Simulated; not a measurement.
Rocksalt LuN, relaxed with r2SCAN. It is cubic, Fm-3m (No. 225); a = 4.738 Å in the conventional setting, 13.29 Å³ an atom. Around Lu lie 6 N at 2.37 Å; around N lie 6 Lu at 2.37 Å.

The axes x, y and z are those of this cell:
```
Lu N
1.0
     0.00000    2.36891    2.36891
     2.36891    0.00000    2.36891
     2.36891    2.36891    0.00000
Lu N
1 1
Direct
  0.00000 0.00000 0.00000
  0.50000 0.50000 0.50000
```

Unstrained: HSE06 gives an indirect gap of 0.847 eV, from Γ to X; the least direct gap is 1.582 eV at X. Meshes: HSE06 6×6×6. Strains are changes of length per length. After each strain the atoms were relaxed again with r2SCAN within the symmetry that the strain leaves, so tilts or polar shifts that break it weren't tested; points keep the names that they have in the unstrained zone. No spin polarisation and no zero-point or thermal motion.

Q: Apply uniaxial +2.13 % along x, other directions held. How far does the gap move, against the unstrained cell?

A: HSE06: the gap goes from 0.847 to 0.875 eV (+0.028 eV); with HSE06 the top three valence levels at Γ, degenerate before, become 2+1 from the top over 68 meV.

Q: Apply isotropic +2.93 % on every length. How far does the gap move, against the unstrained cell?

A: HSE06: the gap goes from 0.847 to 1.116 eV (+0.269 eV).

The runs are scalar-relativistic, without spin-orbit coupling.

The meshes of the hybrids are coarse, so their gaps aren't converged to the digits shown.

The splittings at Γ are without spin-orbit coupling, which regroups them where it is of like size or larger.

Cost: 3 timed runs behind this (HSE06 single point; inputs of 2 atoms) took 22 s to 3.1 min of wall time each, on 2 to 4 threads (processor not recorded). Launch command of the longest: `dft run input.yaml --threads 2 --pin off --max-ram 2211MiB --backend cpu --events-out ev --progress --plain --runs-dir out`. The program was a development build.
